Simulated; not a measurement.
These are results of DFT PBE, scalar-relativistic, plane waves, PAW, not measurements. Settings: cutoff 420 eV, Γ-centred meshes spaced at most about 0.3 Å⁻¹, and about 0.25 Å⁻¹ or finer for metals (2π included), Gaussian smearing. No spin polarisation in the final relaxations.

These are static total energies at zero pressure. All come from trial cells, and lower structures may exist.

Problem. Which of these relaxed structures of SiSn₅ is the lowest in energy?
A.

```
CELL_PARAMETERS angstrom
3.20647 0.00000 0.00000
-1.60323 2.77688 0.00000
0.00000 0.00000 17.90564
ATOMIC_POSITIONS crystal
Si 0.00000 0.00000 0.00000
Sn 0.00000 0.00000 0.84521
Sn 0.00000 0.00000 0.15479
Sn 0.00000 0.00000 0.32771
Sn 0.00000 0.00000 0.50000
Sn 0.00000 0.00000 0.67229
```

B.

```
CELL_PARAMETERS angstrom
5.70141 0.00000 0.00000
-2.85070 4.93756 0.00000
0.00000 0.00000 5.50867
ATOMIC_POSITIONS crystal
Si 0.00000 0.00000 0.00000
Sn 0.33333 0.66667 0.00000
Sn 0.66667 0.33333 0.00000
Sn 0.67770 0.67770 0.50000
Sn 0.32230 0.00000 0.50000
Sn 0.00000 0.32230 0.50000
```

C.

```
CELL_PARAMETERS angstrom
3.22503 0.00000 0.00000
0.00000 17.66185 0.00000
-0.01749 0.00000 5.73238
ATOMIC_POSITIONS crystal
Si 0.24908 0.00000 0.34128
Si 0.75092 0.00000 0.65872
Sn 0.25292 0.15015 0.23922
Sn 0.74708 0.15015 0.76078
Sn 0.74708 0.84985 0.76078
Sn 0.25292 0.84985 0.23922
Sn 0.75775 0.67529 0.75026
Sn 0.24225 0.67529 0.24974
Sn 0.25656 0.50000 0.24924
Sn 0.74344 0.50000 0.75076
Sn 0.75775 0.32471 0.75026
Sn 0.24225 0.32471 0.24974
```

D.

```
CELL_PARAMETERS angstrom
2.37385 -7.00426 0.00000
2.37385 7.00426 0.00000
0.00000 0.00000 4.70087
ATOMIC_POSITIONS crystal
Si 0.50000 0.50000 0.50000
Sn 0.00000 0.00000 0.00000
Sn 0.65899 0.34101 0.00000
Sn 0.84140 0.15860 0.50000
Sn 0.15860 0.84140 0.50000
Sn 0.34101 0.65899 0.00000
```

Solution. C. It has space group P2/m (No. 10); the next, A, with space group P6/mmm (No. 191), lies 69 meV/atom higher. Counting Sn atoms around Si (those within 1.25 times the shortest such distance or 1.15 times the sum of covalent radii), the lowest and the next both have Si 2. Even the lowest lies +0.14 eV/atom against the elements.

For metals, differences of a few meV/atom aren't resolved. Cells relaxed within their symmetry can be saddle points. The P2/m cell of SiSn5 came from shaking the P6/mmm one. Some structure types and database cells were kept out of the candidates from the start, so a known form may be missing.

Run times: 4 of the runs behind this (PBE cell relaxation; inputs of 6 to 12 atoms) took 40 s to 13 min of wall time each, on one thread of Intel Xeon 6975P-C (Granite Rapids). Launch command: `dft run input.yaml --threads 1 --pin off --max-ram 2560MiB --backend cpu --events-out ev --progress --plain --runs-dir out`. The hosts were shared with other jobs. The program was a development build.
